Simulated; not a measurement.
The calculation used DFT PBE, scalar-relativistic, plane waves, PAW. All cells share a 420 eV cutoff and Γ-centred k meshes spaced about 0.3 Å⁻¹ or finer (0.25 for metals, 2π included). No spin polarisation.

Temperature and zero-point effects are left out.

Two forms of Hf2ZrGe2 were relaxed alike.

A.

```
CELL_PARAMETERS angstrom
5.08145 -5.08638 0.00000
5.08145 5.08638 0.00000
0.00000 0.00000 3.71680
ATOMIC_POSITIONS crystal
Zr 0.32986 0.67014 0.50000
Zr 0.67014 0.32986 0.50000
Hf 0.00000 0.50000 0.00000
Hf 0.83010 0.83010 0.50000
Hf 0.16990 0.16990 0.50000
Hf 0.50000 0.00000 0.00000
Ge 0.86990 0.13010 0.00000
Ge 0.13010 0.86990 0.00000
Ge 0.63179 0.63179 0.00000
Ge 0.36821 0.36821 0.00000
```

B.

```
CELL_PARAMETERS angstrom
7.20732 0.00000 0.00000
0.00000 7.20732 0.00000
0.00000 0.00000 3.70010
ATOMIC_POSITIONS crystal
Zr 0.00000 0.00000 0.00000
Zr 0.50000 0.50000 0.00000
Hf 0.17081 0.67081 0.50000
Hf 0.32919 0.17081 0.50000
Hf 0.82919 0.32919 0.50000
Hf 0.67081 0.82919 0.50000
Ge 0.37014 0.87014 0.00000
Ge 0.12986 0.37014 0.00000
Ge 0.62986 0.12986 0.00000
Ge 0.87014 0.62986 0.00000
```

Question: Which arrangement of the elements on these sites is preferred, and by what margin?

Answer: A is lower, by 22 meV/atom. The two share one framework of sites and differ in which element sits where. A has space group Cmmm (No. 65), 19.2 Å³/atom and no gap on its mesh; B has space group P4/mbm (No. 127), 19.2 Å³/atom and no gap. Counting Ge atoms around Hf and Zr (those within 1.25 times the shortest such distance or 1.15 times the sum of covalent radii; a slash parts the counts of unlike sites), A has Hf 4/6, Zr 6 and B has Hf 6, Zr 4. Both come from trial cells of a structure search.

The k mesh leaves some 4 meV/atom of noise in the energy of each metallic cell. Spin–orbit coupling, which can matter for Hf, is left out. Trial moments fell under 0.15 μB along the way in Cmmm and P4/mbm; another start might hold them. With atoms moved at random, A and B came back.

Wall-clock times, where recorded: PBE single point (2 runs, 10 atoms), 44 to 51 s each on one thread; PBE cell relaxation (2 runs, 10 atoms), 62 s to 1.9 min each on one thread; PBE phonon run, 9.2 min on 3 threads. They ran on AMD EPYC 9R45 (Zen 5). Launch command of the longest: `dft run input.yaml --threads 3 --pin off --max-ram 7680MiB --backend cpu --events-out ev --progress --plain --runs-dir out`. This isn't a like-for-like benchmark. The hosts were shared with other jobs. The program was a development build.
